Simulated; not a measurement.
# YbPb (CuAu type): zero-pressure volume and bulk modulus with PBE + D3(BJ)

What volume and stiffness does PBE + D3(BJ) give for YbPb (CuAu type)?

Program: an electronic-structure code. Level of theory: DFT PBE + D3(BJ), scalar-relativistic, plane waves, PAW. These are calculated values, not measurements.

1 further run of the same task is left out (set aside as unsound or not needed).

## 1. The structure to begin with

The structure is tetragonal, space group P4/mmm (No. 123). The conventional cell has a = 3.548 Å, b = 3.548 Å, c = 4.563 Å, α = 90.00°, β = 90.00°, γ = 90.00°. Yb (site symmetry 4/mmm) has 8 Pb at 3.39 Å and 4 Yb at 3.55 Å as nearest neighbours. Pb (site symmetry 4/mmm) has 8 Yb at 3.39 Å and 4 Pb at 3.55 Å as nearest neighbours.

As a file:

```cif
data_structure
_symmetry_space_group_name_H-M 'P 1'
_symmetry_Int_Tables_number 1
_cell_length_a 3.5479
_cell_length_b 3.5479
_cell_length_c 4.5633
_cell_angle_alpha 90.000
_cell_angle_beta 90.000
_cell_angle_gamma 90.000
_cell_volume 57.44
loop_
_atom_site_label
_atom_site_type_symbol
_atom_site_fract_x
_atom_site_fract_y
_atom_site_fract_z
_atom_site_occupancy
Yb1 Yb 0.00000 0.00000 0.00000 1
Pb1 Pb 0.50000 0.50000 0.50000 1
```

At PBE, an earlier run found 0.77 GPa for this cell of 28.721 Å³/atom (8×8×6 mesh), a metal on this mesh.

## 2. At the given cell

File input.yaml:

```yaml
crystal:
  lattice:
    - [3.5479387228, 0.0, 0.0]
    - [0.0, 3.5479387228, 0.0]
    - [0.0, 0.0, 4.5632663618]
  atoms:
    - { symbol: Yb, position: [0.0, 0.0, 0.0] }
    - { symbol: Pb, position: [0.5, 0.5, 0.5] }
basis:
  ecutwfc: 420
  ecutrho_ratio: 4
kpoints:
  mp_grid: { grid: [8, 8, 6] }
hamiltonian:
  xc: pbe
  dispersion: d3bj
scf:
  occupations: { method: gaussian, width: 0.05 }
output:
  forces: true
  stress: true
  eigenvalues: true
relax:
  f_tol: 0.02
  max_steps: 40
  cell: { stress_tol: 0.2, fix: [volume] }
```

Started as:

```console
dft run input.yaml --threads 4 --pin off --max-ram 6144MiB --backend cpu --events-out ev --progress --plain --runs-dir out
```

Further steps of the session: A step to a new volume; A step to a new volume; Volume × 0.98 of the new zero; Volume × 1.02 of the new zero; Volume × 0.96 of the new zero; Volume × 1.04 of the new zero.

Q: Predict the outcome of this session. Wanted: V0; B0; gap on the mesh; dispersion energy.

The runs gave:

| quantity | value |
| --- | --- |
| V0 | 27.578 Å³/atom |
| B0 | 42 GPa |
| gap on the mesh | none (metal) |
| dispersion energy | -425 meV/atom |
| time in all | 17 s |

In words: PBE + D3(BJ) puts the minimum at 27.58 Å³/atom, -4.0 % from the cell given, which stood at 0.8 GPa under PBE, with a bulk modulus of 42 GPa. Spin–orbit coupling is left out, though the cell holds Pb; in elements this heavy it can shift levels and gaps by tenths of an eV. Spin polarisation wasn't allowed in this run. No U acts on the 4f shell, so its levels can lie too near the Fermi level.

Run times: 8 of the runs behind this (inputs of 2 atoms) needed 1.9 to 3.8 s of wall time each (median 2.3 s), on 4 threads of Intel Xeon Platinum 8488C (Sapphire Rapids). Of these: PBE fixed-volume relaxation, 3.8 s. The hosts were shared with other jobs. The program was a development build.
